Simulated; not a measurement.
**How far is this Zn4SeS3 from the hull?**

These are results of an electronic-structure code, DFT PBE, scalar-relativistic, plane waves, PAW, not measurements. All cells share a 420 eV cutoff and Γ-centred k meshes spaced at most about 0.3 Å⁻¹ (2π included). No spin polarisation.

Formation energies are uncorrected and refer to the elements' standard structures at the same level.

These are static total energies at zero pressure. The reference forms of S and Se are held partly by dispersion forces, which this level lacks.

The competitors are the elements and 6 reference phases of this chemical system (from databases or known types: Zn2SeS, ZnS, ZnS2, ZnS3, ZnSe, ZnSe2), relaxed at the same level; other known phases may be missing.

The candidate was reached from: Se and S ordered on zinc blende sites.

```cif
data_structure
_symmetry_space_group_name_H-M 'I-42m'
_symmetry_Int_Tables_number 121
_cell_length_a 5.5159
_cell_length_b 5.5159
_cell_length_c 11.0257
_cell_angle_alpha 90.000
_cell_angle_beta 90.000
_cell_angle_gamma 90.000
_cell_volume 335.46
loop_
_atom_site_label
_atom_site_type_symbol
_atom_site_symmetry_multiplicity
_atom_site_Wyckoff_symbol
_atom_site_fract_x
_atom_site_fract_y
_atom_site_fract_z
_atom_site_occupancy
Zn1 Zn 8 i 0.75815 0.24185 0.12825 1
Se1 Se 2 b 0.50000 0.50000 0.00000 1
S1 S 4 d 0.00000 0.50000 0.25000 1
S2 S 2 a 0.00000 0.00000 0.00000 1
```

Problem. Into what would it decompose?

Solution. Its formation energy is -0.789 eV/atom. The lowest competing mixture at this composition is this:

```csv
phase,space group,source,share of atoms,ΔE_f (eV/atom)
ZnS,F-43m (No. 216),COD,0.7500,-0.822
ZnSe,F-43m (No. 216),Materials Project,0.2500,-0.713
```

The mixture lies at -0.795 eV/atom, and the candidate lies 6 meV/atom above it. The candidate matches no cell in the subsets of the Crystallography Open Database and the Materials Project at hand. That margin is within the range where metastable phases are often made. Whether it is a true minimum wasn't tested by phonons.
